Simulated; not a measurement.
# Trial structures of NbVS3: starts and ends

These are results of DFT PBE, scalar-relativistic, plane waves, PAW, not measurements. All cells share a 420 eV cutoff and Γ-centred k meshes spaced at most about 0.3 Å⁻¹ (about 0.25 or finer for metals, 2π included). Collinear spin in cells that started with moments and kept them past the coarse steps, no spin elsewhere.

Each guess was relaxed in cell and atoms at zero pressure, within the symmetry of its start. These are static total energies at zero pressure. Coordination counts S atoms around Nb and V (those within 1.25 times the shortest such distance or 1.15 times the sum of covalent radii, 1.27 where that leaves under three; a plus sign parts nearer from farther groups; the shortest distance is added where it exceeds 1.18 times the sum of covalent radii).

```tsv
guess	made from	start group	V start (Å³/atom)	end group	V end (Å³/atom)	coordination at the end	gap on mesh (eV)	largest moment (μB)	E over the lowest end (meV/atom)
1	KAgCl3 type	P4mm	19.1	P4mm	27.5	Nb 1+4, V 4	0	2.0	0
2	HfPbO3 type	Pm-3m	18.6	Pm-3m (cubic perovskite)	21.7	Nb 6, V 12 from 3.4 Å	0	3.2	514
3	random cell	P4/mmm	22.9	P4/mmm	22.6	Nb 2+8, V 4	0	2.3	1108
4	random cell	Pm-3m	14.3	?	?	?	?	?	?
```

Guess 4 as it starts:

```yaml
crystal:
  lattice:
    - [4.15151, 0.00000, 0.00000]
    - [0.00000, 4.15151, 0.00000]
    - [0.00000, 0.00000, 4.15151]
  atoms:
    - { symbol: Nb, position: [0.00000, 0.00000, 0.00000] }
    - { symbol: V, position: [0.50000, 0.50000, 0.50000] }
    - { symbol: S, position: [0.00000, 0.50000, 0.50000] }
    - { symbol: S, position: [0.50000, 0.00000, 0.50000] }
    - { symbol: S, position: [0.50000, 0.50000, 0.00000] }
```

**Question.** Fill in the missing row: what does this guess relax into, and where does it rank?

**Answer.** It ends in the cubic perovskite type, space group Pm-3m (No. 221), with a = 4.544 Å, 18.8 Å³/atom and no gap, with moments up to 2.3 μB. It lies 0.61 eV/atom over the lowest end, above guess 2 and below guess 3. Counting S atoms around Nb and V, this end has Nb 12 from 3.2 Å, V 6 and the lowest (guess 1) has Nb 1+4, V 4.

```yaml
crystal:
  lattice:
    - [4.54425, 0.00000, 0.00000]
    - [0.00000, 4.54425, 0.00000]
    - [0.00000, 0.00000, 4.54425]
  atoms:
    - { symbol: Nb, position: [0.00000, 0.00000, 0.00000] }
    - { symbol: V, position: [0.50000, 0.50000, 0.50000] }
    - { symbol: S, position: [0.00000, 0.50000, 0.50000] }
    - { symbol: S, position: [0.50000, 0.00000, 0.50000] }
    - { symbol: S, position: [0.50000, 0.50000, 0.00000] }
```

Formation energies are uncorrected and refer to the elements' standard structures at the same level.

**Question.** Is the lowest end bound against the elements?

**Answer.** Yes: its formation energy is −0.53 eV/atom. Whether it is stable depends on the other phases of the system, which aren't compared here.

No dispersion correction is applied, so the spacing and binding between layers, chains or molecules are poorly described (P4mm), and this can change margins and order among such cells. No Hubbard U is applied to the 3d shell of V. The reference form of S is held partly by dispersion forces, which this level lacks. Another magnetic order may lie lower. Cells relaxed within their symmetry can be saddle points. A lower structure may well exist outside this small set. Some types were kept out of the candidates beforehand, so the set may lack a known form.

Time and hardware: 4 of the runs behind this (PBE cell relaxation; inputs of 5 atoms) took 27 to 79 s of wall time each, on one thread of AMD EPYC 9R45 (Zen 5). Launch command: `dft run input.yaml --threads 1 --pin off --max-ram 2560MiB --backend cpu --events-out ev --progress --plain --runs-dir out`. The hosts were shared, so the times are rough. The program was a development build.
